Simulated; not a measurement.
## 5 guesses for AlAs5 and where they end

Computed with DFT PBE, scalar-relativistic, plane waves, PAW. All cells share a 420 eV cutoff and Γ-centred k meshes spaced about 0.3 Å⁻¹ or finer (0.25 for metals, 2π included). No spin polarisation in the final relaxations.

Each guess was relaxed in cell and atoms at zero pressure, within the symmetry of its start. All energies are static (0 K, no zero-point motion). Coordination counts As atoms around Al (those within 1.25 times the shortest such distance or 1.15 times the sum of covalent radii; a plus sign parts nearer from farther groups).

```csv
guess,made from,start group,V start (Å³/atom),end group,V end (Å³/atom),coordination at the end,gap on mesh (eV),E over the lowest end (meV/atom)
1,a cell proposed by chemical analogy,P-3m1,21.4,P-3m1,24.0,Al 3+1,0,0
2,random cell,P-3m1,24.0,P-3m1,23.2,Al 6,0,188
3,a cell proposed by chemical analogy,P3m1,21.4,?,?,?,?,?
4,random cell,P-6m2,25.9,P-6m2,24.4,Al 5,0,170
5,random cell,P-3m1,21.9,P6/mmm,19.4,Al 8,0,241
```

Guess 3 as it starts:

```
CELL_PARAMETERS angstrom
3.85000 0.00000 0.00000
-1.92500 3.33420 0.00000
0.00000 0.00000 10.00000
ATOMIC_POSITIONS crystal
Al 0.00000 0.00000 0.00000
As 0.33333 0.66667 0.07500
As 0.00000 0.00000 0.75000
As 0.33333 0.66667 0.62500
As 0.66667 0.33333 0.28700
As 0.00000 0.00000 0.41200
```

**Question.** Predict the end of this guess and its energy over the lowest end.

**Answer.** It ends in space group P3m1 (No. 156), with a = 3.861 Å, c = 11.189 Å, 24.1 Å³/atom and no gap; its coordination is Al 3+1. It lies 56 meV/atom over the lowest end, above guess 1 and below guess 4. Counting As atoms around Al, this end and the lowest (guess 1) both have Al 3+1. This end and the lowest (guess 1) both hold As–As nets.

```
Al As
1.0
     3.86101    0.00000    0.00000
    -1.93051    3.34374    0.00000
     0.00000    0.00000   11.18928
Al As
1 5
Direct
  0.00000 0.00000 0.99037
  0.33333 0.66667 0.06726
  0.00000 0.00000 0.75695
  0.33333 0.66667 0.64430
  0.66667 0.33333 0.28703
  0.00000 0.00000 0.40310
```

Energies over the elements count from the elements' standard structures at the same level, with no fitted energy shifts.

**Question.** Is the lowest end bound against the elements?

**Answer.** Yes: its formation energy is −0.08 eV/atom. It lies below the elements, which doesn't yet make it stable against other compounds or structures.

No dispersion correction is applied, so the spacing and binding between layers, chains or molecules are poorly described (P-3m1 at 24.0 Å³/atom, P3m1), and this can change margins and order among such cells. The zero gap of P-3m1 at 24.0 Å³/atom may come from the functional, which often closes small gaps, or the cell may be a true semimetal. The reference form of As is held partly by dispersion forces, which this level lacks. Cells relaxed within their symmetry can be saddle points. A lower structure may well exist outside this small set. Some candidate types were left out of the draw beforehand, so a known form may be missing.

Across all five ends, the energy rises with the number of As atoms around Al, from the two 3+1 cells through five- and sixfold to eightfold coordination. This fits the preference of Al for four sp³ bonds to As, while As favours three bonds and a lone pair. Higher coordination probably spreads too few electrons over too many contacts. Density doesn't explain the order, since the most compact cell is also the highest in energy.

In the P3m1 end, four-bonded Al and the four-bonded As beneath it offset each other in formal charge, so the octet count closes. Its missing gap therefore needn't mean electron deficiency; it may reflect overlap of As p bands between layers, as in grey arsenic, or the functional's underestimation of gaps.

The negative formation energy of the lowest end is a weak test, because zinc-blende AlAs is strongly bound. Decomposition into AlAs and arsenic is probably downhill, and these results don't support AlAs5 as a ground-state compound.

Timing: 10 of the runs behind this (inputs of 6 to 12 atoms; 1 unconverged or failed) lasted 41 s to 7.3 min of wall time each (median 84 s), on 1 to 4 threads of AMD EPYC 7R43 (Zen 3). Launch command of the longest: `dft run input.yaml --threads 1 --pin off --max-ram 2560MiB --backend cpu --events-out ev --progress --plain --runs-dir out`. The hosts were shared, and the program was a development build.
